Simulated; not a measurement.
Computed with DFT PBE, scalar-relativistic, plane waves, PAW. All cells share a 420 eV cutoff and Γ-centred k meshes spaced at most about 0.3 Å⁻¹ (about 0.25 or finer for metals, 2π included). No spin polarisation.

Each guess is relaxed in cell and atoms at zero pressure, on a coarse mesh first where it starts far from rest and then on a converged one. The steps can't lower the symmetry of the start, but it can rise. Energies are static (0 K, no zero-point motion).

Two unrelaxed guesses for Ge₂Sb₂S:

A.

```
Ge Sb S
1.0
     7.53351    0.00000    0.00000
     0.00000    7.53351    0.00000
     0.00000    0.00000    4.04796
Ge Sb S
4 4 2
Direct
  0.67906 0.17906 0.50000
  0.32094 0.82094 0.50000
  0.17906 0.32094 0.50000
  0.82094 0.67906 0.50000
  0.10826 0.60826 0.00000
  0.89174 0.39174 0.00000
  0.60826 0.89174 0.00000
  0.39174 0.10826 0.00000
  0.00000 0.00000 0.00000
  0.50000 0.50000 0.00000
```

B.

```
Ge Sb S
1.0
     4.56134    0.00000    0.00000
    -2.28067    3.95024    0.00000
     0.00000    0.00000    7.83912
Ge Sb S
2 2 1
Direct
  0.33333 0.66667 0.26217
  0.66667 0.33333 0.73783
  0.33333 0.66667 0.62930
  0.66667 0.33333 0.37070
  0.00000 0.00000 0.00000
```

Problem. Which guess leads to the lower structure, and by how much?

Solution. B ends lower, by 123 meV/atom. A: P4/mbm at 23.0 Å³/atom → P4/mbm at 25.4 Å³/atom; B: P-3m1 at 28.2 Å³/atom → P-3m1 at 23.7 Å³/atom. Counting Ge or Sb atoms around S (for each partner element, those within 1.25 times its shortest distance or 1.15 times the sum of covalent radii, where it is the nearest in units of that sum or under 1.3; the shortest distance is added where it exceeds 1.18 times the sum of covalent radii), the end of A has S 4 and the end of B has S 6 from 2.8 Å. The end of A holds Ge–Ge pairs (shortest 2.48 Å); in the end of B the shortest Ge–Ge distance is 3.87 Å. End of A. Conventional cell: a = 7.742 Å, c = 4.242 Å. Ge has 1 Ge at 2.48 Å and 2 Sb at 2.80 Å; Sb has 2 S at 2.76 Å and 2 Ge at 2.80 Å; around S lie 4 Sb at 2.76 Å. End of B. Conventional cell: a = 3.951 Å, c = 8.768 Å. Around Ge lie 3 S at 2.77 Å and 3 Sb at 2.89 Å; Sb has 3 Ge at 2.89 Å and 3 Sb at 3.10 Å; around S lie 6 Ge at 2.77 Å.

Ends held by symmetry can be saddle points. Even the lowest of the cells shown lies +0.14 eV/atom against the elements. Spin–orbit coupling, which can matter for Sb, is left out. Some candidate types were left out of the draw beforehand, so a known form may be missing.
